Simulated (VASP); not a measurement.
Ti2C: relaxation of cell and atoms with PBE

The system is Ti2C.

```
Ti C
1.0
     0.00000    4.28500    4.28500
     4.28500    0.00000    4.28500
     4.28500    4.28500    0.00000
Ti C
8 4
Direct
  0.88400 0.88400 0.88400
  0.88400 0.34800 0.88400
  0.88400 0.88400 0.34800
  0.36600 0.36600 0.90200
  0.36600 0.90200 0.36600
  0.34800 0.88400 0.88400
  0.36600 0.36600 0.36600
  0.90200 0.36600 0.36600
  0.12500 0.62500 0.12500
  0.12500 0.12500 0.62500
  0.62500 0.12500 0.12500
  0.12500 0.12500 0.12500
```

The cell was built by a generator and needn't be a form met in nature.

```json
{"Program": "VASP 6.6.1", "Task": "relaxation of cell and atoms", "Functional": "PBE", "Potentials or basis": "VASP PAW PBE potentials, release 64 (Ti_sv, C)", "Cutoff": "520 eV", "k mesh": "4 × 4 × 4", "Occupations": "gaussian, width 0.15 eV", "Spin": "no spin polarisation", "Further INCAR settings": "PREC = Normal; LREAL = Auto; ALGO = Fast; EDIFF = 0.0001; IBRION = 2; EDIFFG = -0.08; NSW = 24; ISIF = 3"}
```

```
Relaxed volume                         : 13.43 Å³/atom
Relaxed cell                           : a = 6.108 Å, b = 6.108 Å, c = 6.108 Å, α = 60.00°, β = 60.00°, γ = 60.00°
Space group after relaxing (to 0.05 Å) : Fd-3m (No. 227)
Energy gained by relaxing              : 26.7 meV/atom
Ionic steps                            : 7
Pressure after relaxing                : 0.0 GPa
Largest force after relaxing           : 0.012 eV/Å
Band gap on the k mesh                 : none (metal or under the smearing width)
```

Forces on the atoms (eV/Å):
```
Ti   0.007  0.007  0.007
Ti  -0.007  0.007 -0.007
Ti  -0.007 -0.007  0.007
Ti   0.007  0.007 -0.007
Ti   0.007 -0.007  0.007
Ti   0.007 -0.007 -0.007
Ti  -0.007 -0.007 -0.007
Ti  -0.007  0.007  0.007
C    0.000  0.000  0.000
C    0.000  0.000  0.000
C    0.000  0.000  0.000
C    0.000  0.000  0.000
```

The path:
```csv
step,energy change (eV),largest force (eV/Å),pressure (GPa),volume (Å³)
1,0.0000,1.3823,9.00,157.36
2,0.4578,1.2296,-14.27,174.74
3,-0.2989,0.1973,-0.56,163.67
4,-0.2984,0.1251,-1.82,163.87
5,-0.3085,0.2612,1.51,160.66
6,-0.3124,0.2218,0.57,161.77
7,-0.3209,0.0116,-0.05,161.13
```

Final structure:
```
Ti C
1.0
     0.00000    4.31896    4.31896
     4.31896    0.00000    4.31896
     4.31896    4.31896    0.00000
Ti C
8 4
Cartesian
  7.6117 7.6117 7.6117
  5.3452 7.6117 5.3452
  5.3452 5.3452 7.6117
  5.4522 5.4522 3.1857
  5.4522 3.1857 5.4522
  7.6117 5.3452 5.3452
  3.1857 3.1857 3.1857
  3.1857 5.4522 5.4522
  3.2392 1.0797 3.2392
  3.2392 3.2392 1.0797
  1.0797 3.2392 3.2392
  1.0797 1.0797 1.0797
```

Levels at points of the mesh, in eV from the Fermi level:
```
           k point  band 52  band 53  band 54  band 55  band 56  band 57  band 58  band 59  band 60  band 61
(0.00, 0.00, 0.00)    -1.59    -0.74    -0.74    -0.74     0.21     0.66     0.66     0.66     1.07     1.07
(0.50, 0.00, 0.00)    -0.89    -0.87    -0.75    -0.75    -0.31     0.29     0.69     0.69     0.71     0.71
(0.50, 0.50, 0.00)    -0.80    -0.65    -0.65    -0.53    -0.53     0.29     0.29     0.41     0.41     0.58
```

It took 3.9 min on 2 MPI ranks on AMD EPYC 9R45 96-Core Processor (Zen 5) (shared host), peak memory 0.23 GiB a rank.
